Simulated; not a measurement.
Notes on LiIn2Ir

```xyz
8
Lattice="-3.1809 0.0173 3.1155 3.2161 -0.0069 3.1507 -0.0242 6.2665 0.0104" Properties=species:S:1:pos:R:3 pbc="T T T"
Ir    3.1042    0.0969    3.2128
Ir    0.1855    3.1505    3.2437
In    0.0721    3.1565    6.2140
Li   -0.0943    6.2431    3.1468
Li    1.5217    1.5175    1.7054
In   -1.4459    4.6842    1.6924
In    1.5654    4.7840    1.5609
In   -1.6099    1.5385    1.6355
```

Level: PBE, non-collinear spin; 420 eV; 4×4×3 (shifted by 0.5, 0, 0.5 steps) mesh; gaussian occupations (width 0.016 eV); the program, fixed geometry.

The state carries no moments; the state need not be the lowest.

Task: Describe some of the short contacts.

Result: Li–In at 2.52 Å: least valence density 0.12 e/Å³ and ELF 0.04 there. Ir–In at 2.60 Å: least valence density 0.46 e/Å³ and ELF 0.32 there. Ir–Li at 2.61 Å: least valence density 0.14 e/Å³ and ELF 0.04 there. These are pseudo-fields; inside the PAW spheres they differ from the all-electron ones.

Task: Is there a gap?

Result: It is a metal, with about 3.9 states/eV a cell as the mean within 0.25 eV of the Fermi level, mostly Ir d (42 %) and In p (37 %).

Task: Is it stable against the elements?

Result: 0.11 eV an atom against the elements' usual phases (free molecules for gases, crystals otherwise, with no correction for O₂ or N₂), so at this geometry it isn't bound against them. Relaxing would lower it.

Task: Which atom feels the largest force, and which way?

Result: The largest is on In3: 2.21 eV/Å, components (-1.16, -1.81, 0.49). It makes 86° with the line to a nearest neighbour, In8 at 2.65 Å.

Task: Give the Bader charges.

Result: Bader charges in e: Li +0.83, In +0.29 to +0.38, Ir -1.53 to -1.45. In the mean Li gives up most and Ir takes most.

Origin: a cell with a point defect, so it need not be a known compound. Caveats: the k mesh is coarse if the cell is a metal; atoms or cell far from equilibrium.

Cost: the run behind this (8 atoms in its input) took 50 s (wall time) on 4 threads (processor not recorded). The program was a development build.
